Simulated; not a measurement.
A single layer of ZrO2 after relaxation (a trial structure of the 1H type):

```xyz
3
Lattice="3.1340 0.0000 0.0000 -1.5670 2.7141 0.0000 0.0000 0.0000 32.0000" Properties=species:S:1:pos:R:3 pbc="T T F"
Zr    0.0000    0.0000   16.0000
O     0.0000    1.8094   17.1661
O     0.0000    1.8094   14.8339
```

The calculation used DFT PBE+D3(BJ), scalar-relativistic, plane waves, PAW. Plane waves to 420 eV, a k mesh through Γ of 12×12×1 on the computed 3-atom cell and Gaussian smearing (0.02 eV); no spin polarisation. No periodic images along c.

```yaml
Band_gap_on_the_sampled_k_points: 1.74 eV
Least_direct_gap: 1.85 eV
Ionisation_potential_from_the_Kohn-Sham_band_edge: 8.12 eV
Electron_affinity_from_the_Kohn-Sham_band_edge: 6.38 eV
Bader_charges_e: Zr1 2.38, O2 -1.19, O3 -1.19
```

Path Γ–M–K–Γ, 16 steps a segment, one row in 2; levels in eV from the Fermi level, bands counted among those of the PAW valence electrons:

```
k (1/Å) point band 10  band 11  band 12  band 13  band 14  band 15
  0.000      Γ    -2.72    -2.72    -1.09     2.77     4.54     4.66
  0.145           -2.77    -2.77    -1.05     2.72     4.49     4.67
  0.289           -2.90    -2.89    -0.98     2.46     4.69     4.70
  0.434           -3.08    -3.05    -0.92     2.03     4.58     4.77
  0.579           -3.23    -3.19    -0.91     1.61     4.63     4.89
  0.723           -3.39    -2.88    -0.92     1.34     4.82     5.06
  0.868           -3.53    -2.62    -0.95     1.29     4.97     5.06
  1.013           -3.50    -2.45    -0.97     1.39     4.75     5.25
  1.157      M    -3.50    -2.39    -0.98     1.47     4.64     5.32
  1.241           -3.41    -2.40    -0.98     1.44     4.57     5.33
  1.325           -3.13    -2.44    -0.98     1.34     4.40     5.36
  1.408           -2.86    -2.50    -1.00     1.22     4.19     5.40
  1.492           -2.63    -2.59    -1.02     1.09     3.97     5.47
  1.575           -2.72    -2.43    -1.05     0.99     3.75     5.55
  1.659           -2.88    -2.28    -1.09     0.93     3.56     5.63
  1.742           -3.06    -2.18    -1.13     0.91     3.42     5.68
  1.826      K    -3.16    -2.15    -1.14     0.91     3.37     5.71
  1.993           -2.90    -2.26    -1.09     0.89     3.60     5.60
  2.160           -2.70    -2.50    -0.99     0.87     4.16     5.33
  2.327           -2.73    -2.72    -0.91     0.99     4.75     4.98
  2.494           -2.96    -2.88    -0.87     1.32     4.69     5.06
  2.661           -3.32    -2.93    -0.89     1.80     4.56     4.83
  2.828           -3.02    -2.87    -0.95     2.33     4.63     4.70
  2.995           -2.79    -2.77    -1.04     2.69     4.51     4.68
  3.162      Γ    -2.72    -2.72    -1.09     2.77     4.54     4.66
```

The PBE+D3(BJ) single point behind this (3 atoms in its input) took 47 s of wall time on one thread (processor not recorded). The program was a development build.
